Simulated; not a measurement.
The elements of this relaxed trial crystal are hidden behind letters.

```
lattice vectors (Å)
  -1.7407    1.7407   10.1876
   1.7407   -1.7407   10.1876
   1.7407    1.7407  -10.1876
fractional positions
X 0.5713 0.5713 0.0000
X 0.4287 0.4287 0.0000
Z 0.2888 0.2888 0.0000
Z 0.7112 0.7112 0.0000
Q 0.8444 0.8444 0.0000
Q 0.1556 0.1556 0.0000
Q 0.0000 0.0000 0.0000
```

The calculation used an electronic-structure code, DFT PBE, scalar-relativistic, plane waves, PAW. The final run on the 7-atom cell used 420 eV, a Γ-centred 12×12×12 mesh, 0.10 eV smearing and no spin polarisation.

```
Space group                                 : I4/mmm (No. 139)
Conventional cell                           : a = 3.481 Å, c = 20.375 Å
Volume per atom                             : 17.64 Å³
Density                                     : 9.02 g/cm³
Energy over the elements                    : −0.43 eV/atom
Gap on the 12×12×12 mesh of the 7-atom cell : 0 eV (a metal)
```

Energies are uncorrected and count from the elements' standard states at the same level.

Question: X is a d-block element of period 6, Z is a d-block element of period 4 and Q is a p-block element of period 4. Which elements are they?

Answer: X = Hf, Z = Ti, Q = Ge, so the formula is Hf2Ti2Ge3. Density times volume gives a mean mass of 9.02 × 17.64/1.6605 = 95.8 u per atom, and this set has 95.8 u. Hf is surrounded by 1 Ti at 2.85 Å, 8 Ge at 2.86–3.00 Å, 1 Hf at 2.91 Å and 4 Hf at 3.48 Å; around Ti lie 5 Ge at 2.71–2.72 Å, 1 Hf at 2.85 Å, 4 Ti at 2.93 Å and 4 Ti at 3.48 Å; around Ge on a site of symmetry 4mm lie 5 Ti at 2.71–2.72 Å, 4 Hf at 3.00 Å, 1 Ge at 3.17 Å and 4 Ge at 3.48 Å; 1 more site not described. Other sets within the hints have nearly the same mass, so mass alone doesn't settle it; this one was computed.

Spin–orbit coupling, which can matter for Hf, is left out. A later test with randomly moved atoms led to a structure 35 meV/atom lower, so this end is a saddle point or a shallow minimum. Another cell of the same search, in P-1, lies 35 meV/atom lower, so this cell isn't the stable form at this level.

Wall-clock times with 7 atoms in the input, where recorded: PBE single point, 88 s; PBE cell relaxation (3 runs), 2.9 to 12 min each. They ran on one thread of Intel Xeon Platinum 8488C (Sapphire Rapids). Launch command: `dft run input.yaml --threads 1 --pin off --max-ram 2560MiB --backend cpu --events-out ev --progress --plain --runs-dir out`. Each time covers all that its run computed. The hosts were shared with other jobs. The program was a development build.
